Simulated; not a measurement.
## Relaxing osmium (fcc)

Level of theory: DFT, BLYP, plane waves (420 eV) with PAW, scalar-relativistic. (PAW data from PBE, frozen cores regenerated.)

k-point mesh 14×14×14, Fermi-Dirac smearing 0.1 eV, no spin polarisation. Cell and atoms relax.

Starting structure:

```
Os
1.0
     0.00000    1.91254    1.91254
     1.91254    0.00000    1.91254
     1.91254    1.91254    0.00000
Os
1
Direct
  0.00000 0.00000 0.00000
```

Q: What cell does the relaxation end in?

A: Fm-3m with a = 3.914 Å; 14.98 Å³ per atom against 13.99 at the start (7.1 %).

Q: How much energy does the relaxation gain?

A: 79.4 meV per atom.

Run time: the BLYP relaxation behind this took 2.8 s on 2 threads (processor not recorded). The program was a development build.
